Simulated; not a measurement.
SiSSe, SnSSe, PbSSe: one prototype (Janus 1T monolayer), with Si, Sn, Pb on the same site. Each was relaxed with r2SCAN in a PAW code, and the gaps are read on those cells (d direct, i indirect). The cells were built from prototypes, so some may not be known phases; spin polarisation is off.

| compound | a (Å) | gap, PBE (eV) | gap, r2SCAN (eV) | gap, HSE06 (eV) |
| --- | --- | --- | --- | --- |
| SiSSe | 3.392 | 0.73 i (Γ–M (0.20) → M) | 1.06 i (Γ–M (0.21) → M) | 1.45 i (Γ–M (0.21) → M) |
| SnSSe | 3.754 | 1.04 i (Γ–M (0.10) → M) | 1.34 i (Γ–M (0.10) → M) | 1.75 i (Γ–M (0.10) → M) |
| PbSSe | 3.894 | 0.29 i (Γ → M) | 0.46 i (Γ → M) | 0.80 i (Γ → M) |

From SiSSe to SnSSe, a changes by +0.362 Å and the HSE06 gap by +0.30 eV. From SnSSe to PbSSe, a changes by +0.140 Å and the HSE06 gap by -0.95 eV.

Spin-orbit coupling is left out; in compounds of Pb, Bi, Tl or Hg it can lower a gap by up to about 1 eV, split its edges or invert the bands.

Where an edge lies off the special points, it is a point of the mesh or the k point where a search put PBE's edge or least direct gap, reused for the other functionals, whose own edges may lie a little apart.

The meshes of the hybrids are coarse, so their gaps aren't converged to the digits shown.

For some runs the program warns that the potential is rough where the density is thin, which bears on empty states near the vacuum.

Timing: 10 of the runs behind this (inputs of 3 atoms) needed 5.1 s to 1.9 min of wall time each (median 17 s), on 4 threads of Arm Neoverse V1 or Intel Xeon 6975P-C (Granite Rapids). Among them: PBE band structure (2 runs), 5.1 to 5.3 s each; HSE06 single point (2 runs), 88 s to 1.9 min each. This isn't a like-for-like benchmark. The hosts were shared, and the program was a development build.
